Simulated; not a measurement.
# rocksalt-structured ScS

Level of theory: DFT, PBE, scalar-relativistic, no spin polarisation; plane waves to 420 eV with PAW datasets, Γ-centred 12×12×12 mesh, 0.05 eV Gaussian smearing. The datasets are the program's generated set soft_2.

```yaml
crystal:
  lattice:
    - [0.00000, 2.60834, 2.60834]
    - [2.60834, 0.00000, 2.60834]
    - [2.60834, 2.60834, 0.00000]
  atoms:
    - { symbol: Sc, position: [0.50000, 0.50000, 0.50000] }
    - { symbol: S, position: [0.00000, 0.00000, 0.00000] }
```

The start was a prototype's sites filled with these elements; the Crystallography Open Database holds the compound in this structure.

The cell is relaxed to zero pressure at this level.

The cell has space group Fm-3m (read at 0.01 Å). In it the stress is 0.00, 0.00, 0.00, 0.00, 0.00, 0.00 GPa and the largest force component 0.000 eV/Å. Each change below starts from this cell, without further relaxation. Stress is in GPa, positive in compression, in the order xx, yy, zz, yz, xz, xy; energies are counted from the cell above and are free energies with the smearing's entropy, which match forces and stress in a metal.

One atom was moved along a Cartesian axis, and these forces appeared. Which atom, and about how far?
| atom | Fx (eV/Å) | Fy | Fz |
| --- | --- | --- | --- |
| Sc1 | 0.000 | 0.000 | 0.129 |
| S2 | 0.000 | 0.000 | -0.129 |

Atom 2 (S) is moved by 0.02 Å along z; the energy changes by 1.3 meV per cell. Moving the other atom the opposite way is the same thing.

What happens when atom 2 (S) is moved by 0.05 Å along x?

The energy changes by 8.1 meV per cell, and the force on it along the shift is -0.324 eV/Å (−F/u = 6.47 eV/Å²). Stress: 0.43, -0.03, -0.03, 0.00, 0.00, 0.00.
```
atom  Fx (eV/Å)     Fy     Fz
 Sc1      0.324  0.000  0.000
  S2     -0.324  0.000  0.000
```
In a harmonic crystal the energy would rise by −½F·u = ½ × 6.47 × 0.05² eV = 8.1 meV, which matches.

A single strain component, atoms carried along, gave the stress -0.48, -4.44, -0.48, 0.00, 0.00, 0.00. Which component, and about how large?

An engineering strain of 2 % in yy; the energy changes by 10.3 meV per cell.

A single strain component, atoms carried along, gave the stress -0.73, -0.73, -6.22, 0.00, 0.00, 0.00. Which component, and about how large?

An engineering strain of 3 % in zz; the energy changes by 22.1 meV per cell.

All atoms and the cell are disturbed at random:
```xyz
2
Lattice="0.0222 2.5962 2.5704 2.5694 0.0187 2.5739 2.6243 2.6547 -0.0362" Properties=species:S:1:pos:R:3 pbc="T T T"
Sc    2.6609    2.6807    2.5019
S    -0.0529   -0.0459    0.0522
```
Give the energy change, the stress and the forces.

113.2 meV per cell; stress 4.27, 1.04, 3.70, 0.77, 0.81, -1.26 GPa.
| atom | Fx (eV/Å) | Fy | Fz |
| --- | --- | --- | --- |
| Sc1 | -0.772 | -0.557 | 0.741 |
| S2 | 0.772 | 0.557 | -0.741 |

All atoms and the cell are disturbed at random:
```
CELL_PARAMETERS angstrom
-0.00870 2.60831 2.59797
2.62668 -0.00922 2.59849
2.65133 2.63348 -0.03387
ATOMIC_POSITIONS crystal
Sc 0.50758 0.49407 0.49929
S 0.99242 0.00593 0.00071
```
Give the energy change, the stress and the forces.

15.8 meV per cell; stress -3.10, -1.75, -1.12, 0.51, 0.49, -0.21 GPa.
| atom | Fx (eV/Å) | Fy | Fz |
| --- | --- | --- | --- |
| Sc1 | 0.189 | -0.214 | -0.054 |
| S2 | -0.189 | 0.214 | 0.054 |

The cell is a metal with an odd number of electrons, and spin polarisation wasn't tried.

Cost: 7 timed runs behind this (PBE single point; inputs of 2 atoms) took 1 to 7.7 s of wall time each (median 2.4 s), on 4 threads of Arm Neoverse V2. Launch command: `dft run input.yaml --threads 4 --pin off --max-ram 7168MiB --backend cpu --events-out ev --progress --plain --runs-dir out`. The hosts were shared, and the program was a development build.
